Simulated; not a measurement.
# Relaxation of La2InGe2

The start is La2InGe2, a structure type of another compound, with these elements put in. Where does it settle when we relax cell and atoms, and what is it like there?

Program: an electronic-structure code. Level of theory: DFT, PBE, no spin polarisation, plane waves, PAW. These are calculated values, not measurements.

### Step 1. The system as given

The structure is tetragonal, space group P4/mbm (No. 127). The conventional cell has a = 7.706 Å, b = 7.706 Å, c = 4.464 Å, α = 90.00°, β = 90.00°, γ = 90.00°. In (site symmetry 4/m) is surrounded by 4 Ge at 3.08 Å. Around La (site symmetry m2m) lie 6 Ge at 3.14 to 3.24 Å and 4 In at 3.60 Å. Around Ge (site symmetry m2m) lie 1 Ge at 2.57 Å.

The coordinates stand in the input below.

It starts from an earlier solution of the starting cell (checkpoint.read).

### Step 2. The relaxation

input.yaml reads:

```yaml
crystal:
  lattice:
    - [7.70639, 0.0, 0.0]
    - [0.0, 7.70639, 0.0]
    - [0.0, 0.0, 4.464061]
  atoms:
    - { symbol: In, position: [0.0, 0.0, 0.0] }
    - { symbol: In, position: [0.5, 0.5, 0.0] }
    - { symbol: La, position: [0.17965, 0.67965, 0.5] }
    - { symbol: La, position: [0.32035, 0.17965, 0.5] }
    - { symbol: La, position: [0.82035, 0.32035, 0.5] }
    - { symbol: La, position: [0.67965, 0.82035, 0.5] }
    - { symbol: Ge, position: [0.38192, 0.88192, 0.0] }
    - { symbol: Ge, position: [0.11808, 0.38192, 0.0] }
    - { symbol: Ge, position: [0.61808, 0.11808, 0.0] }
    - { symbol: Ge, position: [0.88192, 0.61808, 0.0] }
  symmetry: { tolerance: 0.0003 }
kpoints:
  mp_grid: { grid: [4, 4, 6], shift: [0, 0, 0] }
magnetization:
  spin_polarized: false
scf:
  occupations: { method: gaussian, width: 0.0919 }
  lower_state_search: "off"
hamiltonian:
  pseudopotentials: { kind: paw }
  xc: pbe
basis:
  ecutwfc: 420
  fft_grid_basis: typed
relax:
  max_steps: 60
  cell: { p_target: 0.0 }
output:
  forces: true
  stress: true
  eigenvalues: true
  bader: true
  populations: true
  elf: true
  write_potential: true
  volumetric_format: npy
  dos:
    e_range: [-12, 8]
    de: 0.05
    projected: { site_lists: { Ge: [Ge], In: [In], La: [La] } }
  write_density: true
checkpoint:
  read: saved_state
```

The run is started by

```
> dft run input.yaml --threads 2 --pin off --max-ram 2560MiB --backend cpu --events-out ev --progress --plain --runs-dir out
```

Before running it: what results should come out? Wanted: moves; energy gained; largest move; cell; volume; pressure at the end; character; Bader charges.

As calculated:

| quantity | value |
| --- | --- |
| moves | 3 |
| energy gained | 2.0 meV/atom |
| largest move | 0.03 Å (Ge) |
| space group (0.01 Å), before / after | P4/mbm / P4/mbm |
| cell | a = 7.788 Å, b = 7.788 Å, c = 4.421 Å, α = 90.00°, β = 90.00°, γ = 90.00° |
| volume | 26.81 Å³/atom (+1.1 %) |
| pressure at the end | 0.00 GPa |
| formation energy (elements from separate runs) | -0.77 eV/atom |
| character | metal |
| density of states, mean within 0.25 eV of the Fermi level | 5.8 per eV per cell |
| Bader charges | In -0.38, La +1.29, Ge -1.10 e |

The volume grew by 1.1 %, and the largest move of an atom is 0.03 Å apart from the change of the cell; the energy fell by 2.0 meV per atom. With 16 symmetry operations imposed, the end may be a saddle point towards distortions that break them. The cell is metallic; within 0.25 eV of the Fermi level the density of states averages 5.8 per eV per cell, mostly La d (48 %) and Ge p (19 %). Set against separate runs on the elements (In body-centred tetragonal, La dhcp, Ge diamond), it forms at -0.77 eV per atom, so it holds against falling apart into elements. La loses most charge (+1.29 e on average) and Ge gains most (-1.10 e).

Cost: the run behind this (10 atoms in its input) needed 5.1 min of wall time on 2 threads of Arm Neoverse N1, with a peak memory of 0.93 GiB. The host was shared, and the program was a development build.
